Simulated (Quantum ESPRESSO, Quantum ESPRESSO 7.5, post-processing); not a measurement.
## Thickness dependence of 2H-MoTe2

Wanted: polarisability and band edges of 2H-MoTe2, layer by layer.

Main program and level: Quantum ESPRESSO 7.5; plane-wave DFT, PBE, GBRV ultrasoft pseudopotentials (geometry by pw.x at PBE-D3(BJ), GBRV ultrasoft).

This is a report of a sequence of runs, with most program output left out.

### 1. The structure

The cell holds 3 atoms: 2 Te and 1 Mo. Cell: a = 3.550 Å, b = 3.550 Å, c = 20.774 Å, α = 90.0°, β = 90.0°, γ = 120.0°. It derives from MoTe2. Vacuum lies along c.

### 2. Variable-cell relaxation, 1 layer

Cell and atoms are relaxed with a D3(BJ) correction; only the in-plane cell moves (cell_dofree = 2Dxy), and the cutoff is raised for the stress.

n1.relax.in

```
&control
  prefix = 'n1.relax'
  outdir = './out'
  pseudo_dir = './pseudo'
  nstep = 50
  forc_conv_thr = 0.0004
  calculation = 'vc-relax'
  etot_conv_thr = 1e-06
/
&system
  ibrav = 0
  nat = 3
  ntyp = 2
  ecutwfc = 50
  ecutrho = 250
  vdw_corr = 'grimme-d3'
  dftd3_version = 4
  occupations = 'smearing'
  smearing = 'fd'
  degauss = 0.004
/
&electrons
  conv_thr = 1e-09
  mixing_beta = 0.4
  electron_maxstep = 120
  mixing_mode = 'plain'
/
&ions
/
&cell
  cell_dofree = '2Dxy'
  press_conv_thr = 0.3
/
ATOMIC_SPECIES
  Te  127.6000  te_pbe_v1.uspp.F.UPF
  Mo  95.9500  mo_pbe_v1.uspp.F.UPF
CELL_PARAMETERS angstrom
  3.55000000000000 0.00000000000000 0.00000000000000
  -1.77500000000000 3.07439018343476 0.00000000000000
  0.00000000000000 0.00000000000000 20.77410263064833
ATOMIC_POSITIONS crystal
  Te  0.333333333333 0.666666666667 0.409163281376
  Mo  0.000000000000 0.000000000000 0.500000000000
  Te  0.333333333333 0.666666666667 0.590836718624
K_POINTS automatic
  12 12 1 0 0 0
```

The run is started by

```bash
$ OMP_NUM_THREADS=1 mpirun -n 4 pw.x -nk 4 -in n1.relax.in > n1.relax.out
```

Run time: 2.1 min. Hardware: 4 MPI ranks of Arm Neoverse V1, shared host; peak memory 0.76 GiB.

Step by step:

| step | energy less that of the first step (eV) | largest force (eV/Å) | volume (Å³) |
| --- | --- | --- | --- |
| 1 | 0.0000 | 0.9741 | 226.73 |
| 2 | -0.0417 | 0.7137 | 225.68 |
| 3 | -0.0723 | 0.4049 | 224.51 |
| 4 | -0.0860 | 0.0428 | 222.94 |
| 5 | -0.0861 | 0.0034 | 223.05 |
| 6 | -0.0861 | 0.0038 | 223.02 |
| 7 | -0.0861 | 0.0036 | 223.02 |

| cell as run | before | after | change |
| --- | --- | --- | --- |
| a (Å) | 3.550 | 3.521 | -0.8 % |
| b (Å) | 3.550 | 3.521 | -0.8 % |

The atoms that moved most (Å, along periodic axes as changes of fractional coordinates times the final cell, across vacuum about the mean position):

| atom | dx | dy | dz | length |
| --- | --- | --- | --- | --- |
| Te3 | 0.000 | 0.000 | -0.069 | 0.069 |
| Te1 | 0.000 | 0.000 | 0.069 | 0.069 |

Final coordinates:

```cif
data_structure
_symmetry_space_group_name_H-M 'P 1'
_symmetry_Int_Tables_number 1
_cell_length_a 3.5208
_cell_length_b 3.5208
_cell_length_c 20.7741
_cell_angle_alpha 90.000
_cell_angle_beta 90.000
_cell_angle_gamma 120.000
_cell_volume 223.02
loop_
_atom_site_label
_atom_site_type_symbol
_atom_site_fract_x
_atom_site_fract_y
_atom_site_fract_z
_atom_site_occupancy
Te1 Te 0.33333 0.66667 0.41247 1
Mo2 Mo 0.00000 0.00000 0.50000 1
Te3 Te 0.33333 0.66667 0.58753 1
```

 The last row is no step: it is a fresh SCF in the final cell with a new plane-wave basis, +0 meV from the row before.

This step gave:

- free energy: -2618.7476 eV
- Fermi energy: 0.7156 eV

### 3. SCF with pw.x, 1 layer: no field

The zero-field run is the reference. tefield and dipfield are on already, so that all runs share k-points and boundary.

Level of this step: plane-wave DFT, PBE, GBRV ultrasoft pseudopotentials (Quantum ESPRESSO 7.5).

n1.f0.in

```
&control
  prefix = 'n1.f0'
  outdir = './out'
  pseudo_dir = './pseudo'
  calculation = 'scf'
  tprnfor = .true.
  tefield = .true.
  dipfield = .true.
/
&system
  ibrav = 0
  nat = 3
  ntyp = 2
  ecutwfc = 40
  ecutrho = 200
  occupations = 'smearing'
  smearing = 'fd'
  degauss = 0.004
  edir = 3
  emaxpos = 0.97
  eopreg = 0.04
  eamp = 0.0
  nbnd = 17
/
&electrons
  conv_thr = 1e-09
  mixing_beta = 0.4
  electron_maxstep = 120
  mixing_mode = 'plain'
/
ATOMIC_SPECIES
  Te  127.6000  te_pbe_v1.uspp.F.UPF
  Mo  95.9500  mo_pbe_v1.uspp.F.UPF
CELL_PARAMETERS angstrom
  3.52083076100000 0.00000000000000 0.00000000000000
  -1.76041538000000 3.04912888100000 0.00000000000000
  0.00000000000000 0.00000000000000 20.77410263100000
ATOMIC_POSITIONS crystal
  Te  0.333333333300 0.666666666700 0.412471503400
  Mo  0.000000000000 0.000000000000 0.500000000000
  Te  0.333333333300 0.666666666700 0.587528496600
K_POINTS automatic
  12 12 1 0 0 0
```

The run is started by

```bash
$ OMP_NUM_THREADS=1 mpirun -n 4 pw.x -nk 4 -in n1.f0.in > n1.f0.out
```

It took 57 s on 4 MPI ranks; peak memory 0.58 GiB.

Numbers from this step:

| Item | Value |
| --- | --- |
| free energy | -2617.5638 eV |
| Fermi energy | 0.7168 eV |
| dipole along the normal | 0 e·Å |
| valence top, on the run's zero | 0.1599 eV |
| conduction bottom, on the run's zero | 1.309 eV |
| gap by band count | 1.149 eV |

The run needed 15 iterations to bring the estimated error under 1e-09 Ry; the largest force on any atom, held or free, is 0.15 eV/Å.

### 4. Potential by pp.x, 1 layer

plot_num = 11 writes the bare and Hartree potential. It leaves out exchange and correlation, which fade slowly, so it flattens close to the surface.

n1.f0.pot.in

```
&inputpp
  prefix = 'n1.f0'
  outdir = './out'
  filplot = 'n1.f0.pot.dat'
  plot_num = 11
/
```

The run is started by

```bash
$ OMP_NUM_THREADS=1 mpirun -n 4 pp.x -in n1.f0.pot.in > n1.f0.pot.out
```

Run time: 0.97 s. Hardware: 4 MPI ranks; peak memory 0.09 GiB.

Read from the output:

```
slope of the potential above                                          : 1.15e-4 eV/Å
upper vacuum line continued to the top atoms, over the valence top    : 4.803 eV
slope of the potential below                                          : -9.14e-5 eV/Å
lower vacuum line continued to the bottom atoms, over the valence top : 4.803 eV
vacuum level at the upper face over the valence top of the mesh       : 4.803 eV
vacuum level at the lower face over the valence top of the mesh       : 4.803 eV
```

Electrostatic potential energy of an electron, with the sawtooth; zero at the highest filled level of the SCF mesh. The potential energy, planar mean by z:

z (Å), potential energy, planar mean (eV) and a bar from the least value:
```
        0        4.8 #################
        1        4.8 #################
        2        4.8 #################
        3        4.8 #################
        4        4.8 #################
        5        4.8 #################
        6        4.7 #################
        7        3.9 ################
        8        8.0 ####################
        9       12.3 ########################
       10      -13.9 
       11       -7.6 ######
       12       19.5 ##############################
       13        2.0 ##############
       14        4.3 ################
       15        4.8 #################
       16        4.8 #################
       17        4.8 #################
       18        4.8 #################
       19        4.8 #################
       20        4.8 #################
```

### 5. SCF with pw.x, 1 layer: field 0.1 V/Å

eamp is the field in Hartree atomic units (1 a.u. = 51.42 V/Å). With dipfield on, it is the field in the vacuum beside an isolated sheet. The run starts from the density of the one before.

n1.f1.in is the input of step 3 with these lines changed:

```diff
@@ -1,3 +1,3 @@
 &control
-  prefix = 'n1.f0'
+  prefix = 'n1.f1'
   outdir = './out'
@@ -21,3 +21,3 @@
   eopreg = 0.04
-  eamp = 0.0
+  eamp = 0.00194469
   nbnd = 17
@@ -29,2 +29,3 @@
   mixing_mode = 'plain'
+  startingpot = 'file'
 /
```

The run is started by

```bash
$ cp -r out/n1.f0.save out/n1.f1.save
$ OMP_NUM_THREADS=1 mpirun -n 4 pw.x -nk 4 -in n1.f1.in > n1.f1.out
```

It took 46 s on 4 MPI ranks; peak memory 0.71 GiB.

Read from the output:

| Quantity | Value |
| --- | --- |
| free energy | -2617.5657 eV |
| Fermi energy | 0.7306 eV |
| dipole along the normal | 0.03764 e·Å |
| valence top, on the run's zero | 0.1738 eV |
| conduction bottom, on the run's zero | 1.323 eV |

### 6. Ground state, 1 layer: field −0.1 V/Å

The field is reversed. With a mirror plane this checks symmetry and convergence alone; for a polar sheet it tests linearity.

n1.f2.in is the input of step 5 with these lines changed:

```diff
@@ -1,3 +1,3 @@
 &control
-  prefix = 'n1.f1'
+  prefix = 'n1.f2'
   outdir = './out'
@@ -21,3 +21,3 @@
   eopreg = 0.04
-  eamp = 0.00194469
+  eamp = -0.00194469
   nbnd = 17
```

The run is started by

```bash
$ cp -r out/n1.f0.save out/n1.f2.save
$ OMP_NUM_THREADS=1 mpirun -n 4 pw.x -nk 4 -in n1.f2.in > n1.f2.out
```

Wall time 46 s (4 MPI ranks); peak memory 0.54 GiB; 3.1 min of CPU time.

Numbers from this step:

- Fermi energy: 0.7017 eV
- dipole along the normal: -0.03762 e·Å
- valence top, on the run's zero: 0.1450 eV
- conduction bottom, on the run's zero: 1.294 eV

### 7. Electrostatic potential, 1 layer

n1.f1.pot.in

```
&inputpp
  prefix = 'n1.f1'
  outdir = './out'
  filplot = 'n1.f1.pot.dat'
  plot_num = 11
/
```

The run is started by

```bash
$ OMP_NUM_THREADS=1 mpirun -n 4 pp.x -in n1.f1.pot.in > n1.f1.pot.out
```

Wall time 0.97 s (4 MPI ranks); peak memory 0.1 GiB; 3.6 s of CPU time.

Read from the output:

| Quantity | Value |
| --- | --- |
| slope of the potential above | 0.1001 eV/Å |
| upper vacuum line continued to the top atoms, over the valence top | 4.668 eV |
| slope of the potential below | 0.09989 eV/Å |
| lower vacuum line continued to the bottom atoms, over the valence top | 4.939 eV |

The slope in the vacuum is 0.100 eV/Å for an applied 0.10 V/Å, as it should be.

### 8. Bands along a path, 1 layer: no field

A bands run reads the converged density and follows the path given under K_POINTS.

n1.f0.bands.in is the input of step 6 with these lines changed:

```diff
@@ -1,7 +1,6 @@
 &control
-  prefix = 'n1.f2'
+  prefix = 'n1.f0.bands'
   outdir = './out'
   pseudo_dir = './pseudo'
-  calculation = 'scf'
-  tprnfor = .true.
+  calculation = 'bands'
   tefield = .true.
@@ -21,3 +20,3 @@
   eopreg = 0.04
-  eamp = -0.00194469
+  eamp = 0.0
   nbnd = 17
@@ -25,7 +24,6 @@
 &electrons
-  conv_thr = 1e-09
+  conv_thr = 1e-07
   mixing_beta = 0.4
   electron_maxstep = 120
-  mixing_mode = 'plain'
-  startingpot = 'file'
+  mixing_mode = 'local-TF'
 /
@@ -42,3 +40,7 @@
   Te  0.333333333300 0.666666666700 0.587528496600
-K_POINTS automatic
-  12 12 1 0 0 0
+K_POINTS crystal_b
+4
+  0.0000000000 0.0000000000 0.0000000000 12
+  0.5000000000 0.0000000000 0.0000000000 12
+  0.3333333333 0.3333333333 0.0000000000 12
+  0.0000000000 0.0000000000 0.0000000000 1
```

The run is started by

```bash
$ cp -r out/n1.f0.save out/n1.f0.bands.save
$ cp out/n1.f0.xml out/n1.f0.bands.xml
$ OMP_NUM_THREADS=1 mpirun -n 4 pw.x -nk 4 -in n1.f0.bands.in > n1.f0.bands.out
```

Elapsed: 14 s, on 4 MPI ranks; peak memory 0.3 GiB; 57 s of CPU time.

Numbers from this step:

* dipole along the normal: 0 e·Å
* valence top, on the run's zero: 0.1600 eV
* conduction bottom, on the run's zero: 1.309 eV

Band numbers count within the set of bands kept for display. The electronic bands at the labelled points (eV, zero at the highest filled level of the SCF mesh; v1 is the highest filled band, c1 the lowest empty one):

| point | v4 | v3 | v2 | v1 | c1 | c2 | c3 | c4 |
| --- | --- | --- | --- | --- | --- | --- | --- | --- |
| Γ | -1.63 | -0.85 | -0.85 | -0.56 | 3.10 | 3.10 | 3.36 | 3.36 |
| halfway | -1.68 | -1.25 | -0.99 | -0.83 | 1.44 | 2.16 | 2.19 | 3.51 |
| M | -2.29 | -1.74 | -0.79 | -0.27 | 1.46 | 1.73 | 3.21 | 3.63 |
| halfway | -2.74 | -2.16 | -1.72 | -0.19 | 1.42 | 2.03 | 2.33 | 3.64 |
| K | -3.06 | -2.96 | -1.82 | 0.00 | 1.15 | 1.75 | 2.53 | 4.07 |
| halfway | -2.54 | -1.51 | -0.90 | -0.57 | 1.25 | 1.82 | 1.93 | 3.42 |
| Γ | -1.63 | -0.85 | -0.85 | -0.56 | 3.10 | 3.10 | 3.36 | 3.36 |

Along this path the valence top lies at K and the conduction bottom at K.

### 9. Polarisability from the dipole between 0 and 0.1 V/A, 1 layer

Read from the output:

```
change of slope in the vacuum : 0.09998 eV/Å
polarisability a cell         : 5.421 Å³
sheet polarisability 4πα/A    : 6.346 Å
```

Table of change of the potential energy, second field less first by z:

z (Å), change of the potential energy, second field less first (eV) and a bar from the least value:
```
        0     -0.359 ######
        1     -0.620 
        2     -0.520 ##
        3     -0.420 #####
        4     -0.320 #######
        5     -0.221 #########
        6     -0.124 ############
        7     -0.044 ##############
        8     -0.010 ##############
        9     -0.004 ###############
       10     -0.002 ###############
       11      0.003 ###############
       12      0.004 ###############
       13      0.015 ###############
       14      0.061 ################
       15      0.148 ##################
       16      0.246 #####################
       17      0.345 #######################
       18      0.445 #########################
       19      0.545 ############################
       20      0.645 ##############################
```

### 10. Ground state, 1 layer: spin-orbit coupling

Spin-orbit coupling needs fully relativistic files and spinor wave functions.

Level of this step: plane-wave DFT, PBE, PseudoDojo fully relativistic norm-conserving pseudopotentials (Quantum ESPRESSO 7.5).

n1.soc.in

```
&control
  prefix = 'n1.soc'
  outdir = './out'
  pseudo_dir = './pseudo'
  calculation = 'scf'
  tprnfor = .true.
/
&system
  ibrav = 0
  nat = 3
  ntyp = 2
  ecutwfc = 72
  ecutrho = 288
  occupations = 'smearing'
  smearing = 'fd'
  degauss = 0.004
  noncolin = .true.
  lspinorb = .true.
  nbnd = 54
/
&electrons
  conv_thr = 1e-07
  mixing_beta = 0.4
  electron_maxstep = 120
  mixing_mode = 'local-TF'
/
ATOMIC_SPECIES
  Te  127.6000  Te.dojo-fr-pbe-0.4-standard.upf
  Mo  95.9500  Mo.dojo-fr-pbe-0.4-standard.upf
CELL_PARAMETERS angstrom
  3.52083076100000 0.00000000000000 0.00000000000000
  -1.76041538000000 3.04912888100000 0.00000000000000
  0.00000000000000 0.00000000000000 20.77410263100000
ATOMIC_POSITIONS crystal
  Te  0.333333333300 0.666666666700 0.412471503400
  Mo  0.000000000000 0.000000000000 0.500000000000
  Te  0.333333333300 0.666666666700 0.587528496600
K_POINTS automatic
  12 12 1 0 0 0
```

The run is started by

```bash
$ OMP_NUM_THREADS=1 mpirun -n 4 pw.x -nk 4 -in n1.soc.in > n1.soc.out
```

The job ended after 3.6 min (4 MPI ranks; peak memory 1.9 GiB; 15 min of CPU time).

Numbers from this step:

* free energy: -7617.0352 eV
* Fermi energy: 1.644 eV
* valence top, on the run's zero: 1.158 eV
* conduction bottom, on the run's zero: 2.177 eV
* gap by band count: 1.019 eV

### 11. Electrostatic potential, 1 layer

n1.soc.pot.in

```
&inputpp
  prefix = 'n1.soc'
  outdir = './out'
  filplot = 'n1.soc.pot.dat'
  plot_num = 11
/
```

The run is started by

```bash
$ OMP_NUM_THREADS=1 mpirun -n 4 pp.x -in n1.soc.pot.in > n1.soc.pot.out
```

Wall time 0.96 s (4 MPI ranks); peak memory 0.11 GiB.

Read from the output:

* potential in the middle of the vacuum, over the valence top: 4.718 eV

Electrostatic potential energy of an electron; zero at the highest filled level of the SCF mesh. Table of potential energy, planar mean by z:

z (Å), potential energy, planar mean (eV) and a bar from the least value:
```
      0.0        4.7 ##############################
      0.5        4.7 ##############################
      1.0        4.7 ##############################
      1.5        4.7 ##############################
      2.0        4.7 ##############################
      2.5        4.7 ##############################
      3.0        4.7 ##############################
      3.5        4.7 ##############################
      4.0        4.7 ##############################
      4.5        4.7 ##############################
      5.0        4.7 ##############################
      5.5        4.7 ##############################
      6.0        4.7 ##############################
      6.5        4.5 ##############################
      7.0        3.9 #############################
      7.5        1.4 ###########################
      8.0       -6.9 ##################
      8.5      -15.6 #########
      9.0      -10.7 ##############
      9.5       -4.2 #####################
     10.0      -14.3 ##########
     10.5      -24.0 
     11.0       -7.1 ##################
     11.5       -6.0 ###################
     12.0      -14.5 ##########
     12.5      -12.8 ############
     13.0       -2.3 #######################
     13.5        2.9 ############################
     14.0        4.3 ##############################
     14.5        4.6 ##############################
     15.0        4.7 ##############################
     15.5        4.7 ##############################
     16.0        4.7 ##############################
     16.5        4.7 ##############################
     17.0        4.7 ##############################
     17.5        4.7 ##############################
     18.0        4.7 ##############################
     18.5        4.7 ##############################
     19.0        4.7 ##############################
     19.5        4.7 ##############################
     20.0        4.7 ##############################
     20.5        4.7 ##############################
```

### 12. Bands along a path, 1 layer: spin-orbit coupling

n1.soc.bands.in is the input of step 8 with these lines changed:

```diff
@@ -1,3 +1,3 @@
 &control
-  prefix = 'n1.f0.bands'
+  prefix = 'n1.soc.bands'
   outdir = './out'
@@ -5,4 +5,2 @@
   calculation = 'bands'
-  tefield = .true.
-  dipfield = .true.
 /
@@ -12,4 +10,4 @@
   ntyp = 2
-  ecutwfc = 40
-  ecutrho = 200
+  ecutwfc = 72
+  ecutrho = 288
   occupations = 'smearing'
@@ -17,7 +15,5 @@
   degauss = 0.004
-  edir = 3
-  emaxpos = 0.97
-  eopreg = 0.04
-  eamp = 0.0
-  nbnd = 17
+  noncolin = .true.
+  lspinorb = .true.
+  nbnd = 54
 /
@@ -30,4 +26,4 @@
 ATOMIC_SPECIES
-  Te  127.6000  te_pbe_v1.uspp.F.UPF
-  Mo  95.9500  mo_pbe_v1.uspp.F.UPF
+  Te  127.6000  Te.dojo-fr-pbe-0.4-standard.upf
+  Mo  95.9500  Mo.dojo-fr-pbe-0.4-standard.upf
 CELL_PARAMETERS angstrom
```

The run is started by

```bash
$ cp -r out/n1.soc.save out/n1.soc.bands.save
$ cp out/n1.soc.xml out/n1.soc.bands.xml
$ OMP_NUM_THREADS=1 mpirun -n 4 pw.x -nk 4 -in n1.soc.bands.in > n1.soc.bands.out
```

Elapsed: 2.9 min, on 4 MPI ranks; peak memory 1 GiB; 12 min of CPU time.

Numbers from this step:

* valence top, on the run's zero: 1.154 eV
* conduction bottom, on the run's zero: 2.173 eV

Band numbers count within the set of bands kept for display. Electronic bands along the path, in eV, zero at the highest filled level of the SCF mesh; v1 is the highest filled band, c1 the lowest empty one:

| point | v4 | v3 | v2 | v1 | c1 | c2 | c3 | c4 |
| --- | --- | --- | --- | --- | --- | --- | --- | --- |
| Γ | -0.83 | -0.83 | -0.61 | -0.61 | 2.67 | 2.67 | 2.96 | 2.96 |
| halfway | -1.03 | -1.03 | -0.90 | -0.90 | 1.35 | 1.35 | 2.01 | 2.01 |
| M | -0.88 | -0.88 | -0.34 | -0.34 | 1.34 | 1.34 | 1.65 | 1.65 |
| halfway | -1.74 | -1.74 | -0.39 | -0.20 | 1.31 | 1.31 | 1.86 | 1.97 |
| K | -1.91 | -1.88 | -0.22 | 0.00 | 1.01 | 1.05 | 1.67 | 1.74 |
| halfway | -1.19 | -0.84 | -0.67 | -0.59 | 1.12 | 1.20 | 1.68 | 1.77 |
| Γ | -0.83 | -0.83 | -0.61 | -0.61 | 2.67 | 2.67 | 2.96 | 2.96 |

Along this path the valence top lies at K and the conduction bottom at K.

(Part 1 of 2 ends here.)

[Logs are printed without paths, hosts, clocks, repeated set-up lines and the standing remarks that a program may print on its own settings, such as how far it seeks lower states.]

[Hosts, paths, dates, database ids (printed as entryN), source tags and the programs' standing remarks are cut or masked in the printed files.]

[Maps of the electrostatic potential energy from the unnamed code leave out the sawtooth potential of an applied field or a dipole correction, so their vacuum need not be flat; planar profiles and work functions include it.]
